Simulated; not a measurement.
Theory: DFT PBE, scalar-relativistic, plane waves, PAW. Settings of the last relaxation (8-atom cell): 420 eV, 12×12×6 k points, Gaussian smearing of 0.10 eV, no spin polarisation.

Formation energies are uncorrected and refer to the elements' standard structures at the same level (N₂ as a molecule).

Question: Suggest a trial structure for a tetragonal metal with formula TaAl3N4, with a formation energy near −0.94 eV/atom and about 9 Å³ per atom, in a cell of 8 atoms. Its symmetry should be P4/mmm (No. 123).

Answer: TaAl3N4, space group P4/mmm (No. 123). Ta has 4 N at 2.09 Å, 2 N at 2.26 Å, 4 Ta at 2.96 Å and 8 Al at 3.06 Å; Al on a site of symmetry 4mm has 5 N at 2.01–2.09 Å, 1 N at 2.23 Å, 8 Al at 2.90–2.96 Å and 4 Ta at 3.06 Å; around Al on a site of symmetry 4/mmm lie 6 N at 1.99–2.09 Å; N on a site of symmetry 4/mmm is surrounded by 4 Ta at 2.09 Å and 2 Al at 2.23 Å; 2 more sites not described.

```xyz
8
Lattice="2.9598 0.0000 0.0000 0.0000 2.9598 0.0000 0.0000 0.0000 8.4895" Properties=species:S:1:pos:R:3 pbc="T T T"
Ta    1.4799    1.4799    0.0000
Al    0.0000    0.0000    2.2312
Al    1.4799    1.4799    4.2447
Al    0.0000    0.0000    6.2583
N     0.0000    0.0000    0.0000
N     1.4799    1.4799    2.2552
N     0.0000    0.0000    4.2447
N     1.4799    1.4799    6.2343
```

| Item | Value |
| --- | --- |
| Volume per atom | 9.30 Å³ |
| Density | 7.10 g/cm³ |
| Formation energy | −0.94 eV/atom |
| Gap on the 12×12×6 mesh of the 8-atom cell | 0 eV (a metal) |

The structure comes from a generated guess, relaxed at this level; another structure or a mixture of phases may lie lower. The answer needn't be unique; the calculation gave this one.

These runs have no spin–orbit coupling, which can matter for Ta. Symmetry constrained the relaxation, so the result can be a saddle point. Another cell of TaAl3N4 relaxed alike, in P-3m1, lies 35 meV/atom lower, so this cell isn't the stable form at this level.

Wall time of the runs with 8 atoms in the input, where recorded: PBE single point (3 runs), 6.5 to 27 s each; PBE cell relaxation (3 runs), 70 s to 2.5 min each. They ran on one thread of Intel Xeon at 2.5 GHz (Skylake/Cascade Lake). Launch command: `dft run input.yaml --threads 1 --pin off --max-ram 2560MiB --backend cpu --events-out ev --progress --plain --runs-dir out`. This isn't a like-for-like benchmark. The hosts were shared, so the times are rough. The program was a development build.
